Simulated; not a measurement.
V2O: forces and stress of a distorted cell

System: model V2O built from the fluorite structure and then distorted, one atom being moved towards a neighbour.

PBE on LAPW, all electrons: scalar-relativistic, point nuclei. k-points 3×3×3 Γ-centred, Fermi–Dirac smearing of 0.15 eV. The mesh is coarse, so the numbers hold for this sampling and aren't converged over the zone. In metals such a mesh can move stress, forces and moments by their own size. The run is spin-unpolarised. So it leaves out the moments that atoms of V often carry.

```
O V
1.0
    -2.43342    0.05456    2.51243
     0.12505    2.59456    2.69204
    -2.52153    2.50306   -0.03355
O V
1 2
Cartesian
  -2.1978 2.7321 2.0618
  -3.4488 3.9504 3.4242
  -5.8644 6.4682 5.9780
```

(1) What forces and pressure does this calculation give?

(2) Switch to r2SCAN by all-electron PAW datasets generated for the cell without frozen cores, scalar-relativistic, point nucleus, all else held.

(3) Repeat with LDA (PW92) by all-electron full-potential LAPW, scalar-relativistic, point nucleus.

## Answers

(1) 
Forces in eV/Å:
```
O1   -0.115  0.121  0.414
V2   -0.084 -0.472 -0.510
V3    0.199  0.350  0.096
```

Stress (GPa; xx, yy, zz, yz, xz, xy; compression positive): -2.23, -3.33, 1.00, 6.67, 9.49, 1.51.

| Property | Result |
| --- | --- |
| All-electron free energy E − TS (its zero hangs on the relativistic scheme and nucleus) | -53711.105 eV |
| Pressure | -1.52 GPa |
| Largest force | 0.700 eV/Å |

(2) Compared with PBE, the pressure goes down by 4.77 GPa to -6.29 GPa, and the forces move by 0.049 eV/Å (r.m.s. over the atoms).

```csv
atom,Fx (eV/Å),Fy (eV/Å),Fz (eV/Å)
O1,-0.081,0.158,0.387
V2,-0.122,-0.507,-0.518
V3,0.203,0.348,0.131
```

(3) Against PBE, the pressure goes down by 14.98 GPa to -16.50 GPa, and the forces move by 0.098 eV/Å (r.m.s. over the atoms).

Forces (eV/Å): O1 (-0.074, 0.217, 0.352); V2 (-0.148, -0.517, -0.441); V3 (0.222, 0.300, 0.088).
